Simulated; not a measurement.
All numbers below come from DFT PBE, scalar-relativistic, plane waves, PAW. Cutoff 420 eV, Γ-centred meshes of about 0.25 Å⁻¹ or finer for metals and 0.3 Å⁻¹ for insulators (2π included), Gaussian smearing. No spin polarisation.

All energies are static (0 K, no zero-point motion).

Two relaxed structures of Zr₄ScCu:

A.

```
CELL_PARAMETERS angstrom
5.02870 0.00000 0.00000
-2.51435 4.35498 0.00000
0.00000 0.00000 5.82050
ATOMIC_POSITIONS crystal
Zr 0.33333 0.66667 0.74666
Zr 0.33333 0.66667 0.25334
Zr 0.66667 0.33333 0.25334
Zr 0.66667 0.33333 0.74666
Sc 0.00000 0.00000 0.00000
Cu 0.00000 0.00000 0.50000
```

B.

```
CELL_PARAMETERS angstrom
3.22644 0.00000 0.00000
-1.61322 2.79418 0.00000
0.00000 0.00000 14.59332
ATOMIC_POSITIONS crystal
Zr 0.66667 0.33333 0.81649
Zr 0.66667 0.33333 0.35528
Zr 0.33333 0.66667 0.64472
Zr 0.33333 0.66667 0.18351
Sc 0.00000 0.00000 0.00000
Cu 0.00000 0.00000 0.50000
```

Task: Which is lower in energy, and by how much?

Result: B is lower, by 151 meV/atom. A has space group P6/mmm (No. 191), 21.2 Å³/atom and no gap on its mesh; B has space group P-3m1 (No. 164), 21.9 Å³/atom and no gap. Counting all near atoms (those within 1.25 times the shortest distance at each site; a plus sign parts nearer from farther groups; a slash parts the counts of unlike sites), A has Zr 11, Sc 2+12, Cu 2+12 and B has Zr 12/3+9, Sc 12, Cu 6+6. The lower one is the more open, so pressure narrows the difference. Even the lower one lies +0.07 eV/atom against the reference forms of the elements (uncorrected), so neither is stable at this level. Both come from trial cells of a structure search, whose lowest cell (P2_1/m, 21.9 Å³/atom) lies 24 meV/atom below the lower of the two.

Trial moments fell under 0.15 μB along the way in P6/mmm and P-3m1; another start might hold them. With atoms moved at random, B (by 24 meV/atom) fell into a lower structure. A had no clear such test and can be a saddle point. Some types were kept out of the candidates beforehand, so the set may lack a known form.

Wall time of the runs, where recorded: PBE single point (2 runs, 6 atoms), 57 to 74 s each on one thread; PBE cell relaxation (3 runs, 6 to 12 atoms), 90 s to 9.5 min each on one thread; PBE phonon run, 27 min on 3 threads. They ran on Arm Neoverse N1. Launch command of the longest: `dft run input.yaml --threads 3 --pin off --max-ram 7680MiB --backend cpu --events-out ev --progress --plain --runs-dir out`. Each time covers all that its run computed. The hosts were shared with other jobs. The program was a development build.
